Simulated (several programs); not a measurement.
# BeBr₂ (3R-MoS2 type) from semi-empirical methods to plane-wave DFT

BeBr₂ built on the 3R-MoS2 prototype, relaxed with r2SCAN+rVV10 in the unnamed code, was computed with several methods. Space group R3m (No. 160), trigonal; conventional cell a = 3.430 Å, c = 19.328 Å, 21.89 Å³ an atom. Be is surrounded by 6 Br at 2.50 Å; Br is surrounded by 3 Be at 2.50 Å. Simulation only: spin-unpolarised, and no claim that this is the phase found in nature.

```yaml
crystal:
  lattice:
    - [1.71520, 0.99027, 6.44253]
    - [-1.71520, 0.99027, 6.44253]
    - [0.00000, -1.98054, 6.44253]
  atoms:
    - { symbol: Be, position: [0.00000, 0.00000, 0.00000] }
    - { symbol: Br, position: [0.41251, 0.41251, 0.41251] }
    - { symbol: Br, position: [0.25415, 0.25415, 0.25415] }
```

Gaps and times are for a single point on this cell; volume and bulk modulus come from each method's own relaxation or energy curve at fixed shape, which is too stiff where a cell has free coordinates or axes. Times are rough, from shared hosts (Arm Neoverse V1; Arm Neoverse V2). A double dagger marks a value from a curve with shape and coordinates held. A star marks a curve whose lowest point is an end point. PM6 (MOPAC), PM7 (MOPAC), GFN1-xTB (tblite), GFN2-xTB (tblite) treat a cluster of cells at its zone centre, which samples few k points: where these miss a band edge, the gap comes out too large for that reason alone. Gaps from k meshes are read at a limited set of points (mesh, symmetry points, PBE's band edges), so each method's own least gap may be somewhat smaller. xTB and the PM methods were fitted mostly to molecules, and can miss a solid's gap by electronvolts. Minimal bases can be far off for gaps. Times of the plane-wave ladder aren't listed, since it ran on unlike processors and cards. Curves at held shape can't give the bulk modulus of a layered or molecular crystal, so none is listed. GLLB-SC's gap includes the derivative discontinuity. G0W0 is at finite bands, cutoff and mesh. d marks a direct gap, i an indirect one (no mark: not told apart), a dash a value that wasn't computed or didn't pass its checks.

```
                               method              kind  gap (eV)  own volume (Å³/atom)  bulk modulus (GPa)  atoms computed  processor time
 light PBE (260 eV and a coarse mesh)  light plane-wave    3.02 i                22.71‡                   –               3           1.2 s
               PBE/single zeta (GPAW)       small basis    1.58 i                     –                   –               3
                    GFN1-xTB (tblite)     tight binding      2.73               23.89*‡                   –         cluster
                                  PBE         semilocal    3.02 i                     –                   –               3               –
                    GFN2-xTB (tblite)     tight binding      5.19               23.98*‡                   –         cluster
                          PM6 (MOPAC)    semi-empirical      7.37                     –                   –         cluster
                          PM7 (MOPAC)    semi-empirical      8.61               19.64*‡                   –         cluster
                       PBE/SZV (CP2K)       small basis    1.57 i                     –                   –               3
                               r2SCAN         semilocal    3.51 i                     –                   –               3               –
                      PBE/DZVP (CP2K)       small basis    3.10 i                     –                   –               3
                       GLLB-SC (GPAW)   model potential      5.16                     –                   –               3
G0W0@r2SCAN (140 eV screening cutoff)         many-body      4.83                     –                   –               3               –
   G0W0@PBE (210 eV screening cutoff)         many-body      4.68                     –                   –               3               –
```

Against r2SCAN (3.51 eV) and with closed or daggered gaps left aside, the nearest gap at the points sampled is that of PBE/DZVP (CP2K) (-0.41 eV) and the farthest that of PM7 (MOPAC) (+5.10 eV). r2SCAN is only a yardstick of convenience: semilocal gaps usually lie below measured ones, which GLLB-SC and hybrids aim to mend.

Spin-orbit coupling is left out.
